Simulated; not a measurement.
La2Lu4O9 on the sites of the B-type structure (relaxed group C2/m), relaxed with r2SCAN. Around La lie 7 O at 2.34–2.60 Å; around Lu lie 6 O at 2.18–2.39 Å; around Lu lie 7 O at 2.21–2.77 Å; around O lie 3 Lu at 2.20–2.38 Å and 2 La at 2.60 Å; around O lie 4 Lu at 2.19–2.24 Å; around O lie 1 Lu at 2.21 Å and 3 La at 2.34–2.59 Å; around O lie 2 Lu at 2.18 Å and 2 La at 2.40–2.50 Å; around O lie 6 Lu at 2.39–2.77 Å.

Space group C2/m (No. 12). a = 14.422 Å, b = 3.466 Å, c = 8.680 Å, α = 90.00°, β = 101.41°, γ = 90.00°
```csv
atom,site,symmetry,x,y,z
La,4i,m,0.6337,0.0000,0.4864
Lu,4i,m,0.5302,0.5000,0.8262
Lu,4i,m,0.6915,0.0000,0.1296
O,4i,m,0.6240,0.5000,0.2609
O,4i,m,0.8253,0.0000,0.0350
O,4i,m,0.7839,0.0000,0.3657
O,4i,m,0.9689,0.5000,0.3266
O,2b,2/m,0.0000,0.5000,0.0000
```

The questions ask for values computed with a PAW code on this geometry. The calculation is spin-unpolarised, and the structure need not be a phase that has been made.

Given (8×8×4 mesh): With r2SCAN the valence top lies at Γ and the conduction bottom at Y₂, 3.64 eV higher; the smallest vertical gap, at Y₂–Γ (0.25 of the way from Y₂), is 3.71 eV.

(1) How does the gap change from r2SCAN to PBE (8×8×4)?

(2) Estimate the gap with HSE06 on 4×4×2.

(3) Estimate the gap with PBE0 on 4×4×2.

(4) How strongly does the crystal screen a field with clamped ions (r2SCAN)?

## Answers

(1) PBE gives an indirect gap of 3.22 eV, from Γ to Y₂; the least direct gap is 3.28 eV at Γ. The gap differs by -0.42 eV from r2SCAN's.

(2) HSE06 gives an indirect gap of 4.79 eV, from Γ to Y₂; the least direct gap is 4.92 eV at Γ. The gap differs by +1.16 eV from r2SCAN's.

(3) The PBE0 gap is indirect, 5.54 eV (Γ to Y₂), below the direct gap of 5.65 eV at Γ. The gap differs by +1.90 eV from r2SCAN's.

(4) ε∞: a tensor with principal values 4.11, 4.27, 4.33. Born charges, averaged over directions: La +4.03, Lu +3.68 to +3.76, O -2.62 to -2.46 e. The program notes that the ground state's band table doesn't vouch for all the bands that the response reads.

The runs are scalar-relativistic, without spin-orbit coupling.

The meshes of the hybrids are coarse, so their gaps aren't converged to the digits shown.

Cost: 7 timed runs behind this (inputs of 15 atoms) needed 12 s to 5.3 min of wall time each (median 86 s), on one NVIDIA H100 GPU, with 2 threads of AMD EPYC 7R13 (Zen 3). For example: PBE band structure, 12 s; r2SCAN single point, 23 s; r2SCAN relaxation, 66 s; PBE relaxation, 86 s; PBE0 single point, 1.9 min; HSE06 single point, 2 min. The times give a sense of scale, and aren't a controlled comparison. The hosts were shared, and the program was a development build.
